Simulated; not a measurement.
ZnSe: levels along high-symmetry lines

```yaml
crystal:
  lattice:
    - [4.04748, 0.00000, 0.00000]
    - [-2.02374, 3.50522, 0.00000]
    - [0.00000, 0.00000, 6.64645]
  atoms:
    - { symbol: Zn, position: [0.33333, 0.66667, 0.00085] }
    - { symbol: Zn, position: [0.66667, 0.33333, 0.50085] }
    - { symbol: Se, position: [0.33333, 0.66667, 0.37515] }
    - { symbol: Se, position: [0.66667, 0.33333, 0.87515] }
```

Atom numbers follow the list: Zn1, Zn2, Se3, Se4.

Conventional cell: a = 4.047 Å, b = 4.047 Å, c = 6.646 Å, α = 90.00°, β = 90.00°, γ = 120.00°. Around Zn (atom 1) lie 4 Se at 2.48 to 2.49 Å. Around Se (atom 3) lie 4 Zn at 2.48 to 2.49 Å.

The structure comes from a relaxation in the same program, started in the wurtzite type, and has space group P6_3mc. Whether it is a known phase or the ground state wasn't checked.

Method: DFT, PBE, all-electron LAPW, scalar-relativistic.

The runs use a Γ-centred 12×12×6 k mesh, Fermi–Dirac smearing of 0.05 eV, basis error target 1 meV/atom, no spin polarisation.

Points in fractions of the reciprocal vectors of this cell: Γ (0, 0, 0), M (0.5, 0, 0), K (0.333, 0.333, 0), A (0, 0, 0.5), L (0.5, 0, 0.5), H (0.333, 0.333, 0.5). The path joins them by straight lines in the order Γ–M–K–Γ–A–L–H–A–L; legs that retrace an earlier one aren't tabulated. Energies are in eV from the top of the valence band.

(1) List the levels at L between -8 and 6 eV.

(2) List the levels at H between -8 and 6 eV.

(3) List the levels at K between -8 and 6 eV.

(4) What is the band gap?

## Answers

(1) -6.39 (×2), -6.29 (×2), -6.19 (×2), -6.08 (×2), -5.95 (×2), -4.78 (×2), -1.57 (×2), -1.51 (×2), 2.90 (×2), 4.70 (×2).

(2) -6.32 (×2), -6.31 (×2), -6.16 (×2), -6.13 (×2), -5.87 (×2), -4.66 (×2), -2.85 (×2), -1.26 (×2), 3.73 (×2).

(3) -6.40, -6.28 (×2), -6.21, -6.15 (×2), -6.12, -6.10, -5.91 (×2), -4.29 (×2), -3.53, -2.20 (×2), -1.99, 3.99, 5.27 (×2).

(4) 1.19 eV, direct at Γ.

Time and hardware: the run behind this (4 atoms in its input) took 4.7 min on one thread of Arm Neoverse V1. Launch command: `dft run input.yaml --threads 1 --pin off --max-ram 3072MiB --backend cpu --events-out ev --progress --plain --runs-dir out`. The host was shared, and the program was a development build.
